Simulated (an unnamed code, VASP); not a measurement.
**One calculation of FeO2, two programs**

```xyz
3
Lattice="3.5005 0.0000 0.0000 -1.7502 3.0315 0.0000 0.0000 0.0000 2.6086" Properties=species:S:1:pos:R:3 pbc="T T T"
Fe    0.0000    0.0000    0.0000
O     0.0000    2.0210    1.3043
O     1.7502    1.0105    1.3043
```

Alike in both runs: functional PBE; k mesh 6 × 6 × 8; occupations gaussian, width 0.1 eV; collinear spin.

The unnamed code relaxed the structure, and its values are those at the end. VASP's run is a single point on that final structure, the one shown.

|  | VASP | unnamed code |
| --- | --- | --- |
| version | VASP 6.6.1 | unnamed code |
| potentials or method | VASP PAW PBE potentials, release 64 (Fe, O) | scalar-relativistic, plane waves, PAW |
| plane-wave cutoff (eV) | 520 | 420 |
| valence electrons in the cell | 20 | 28 |

```csv
,VASP,unnamed code,unnamed code less VASP
gap on the k mesh at the Fermi level (eV),none,none,-
pressure (GPa),-0.2,0.1,+0.33
net moment per atom (μB),1.37,1.36,-0.001
size of the moment on the site where the two differ most (μB),3.60,3.58,-0.022
```

Site moments also hang on the region over which each program counts them. A gap of «none» marks a metal or a gap that the smearing closes. The two sets of potentials don't hold the same shells in valence.

Caveats: a cell with one magnetic atom can't hold antiferromagnetic order, which such compounds often take; semilocal functionals often make such compounds metallic where correlation or magnetic order opens a gap, which also shifts bond lengths.

Time and hardware:

- unnamed code: 28 s of wall time on 1 thread of an Intel Xeon 6975P-C (Granite Rapids), started by `dft run input.yaml --threads 1 --pin off --max-ram 2560MiB --backend cpu --events-out ev --progress --plain --runs-dir out`.

Each time is that of a single run on a host shared with other jobs, which can slow it. The unnamed code's time covers its whole relaxation, of 8 steps. The unnamed code was a development build. These times show the scale of the cost.
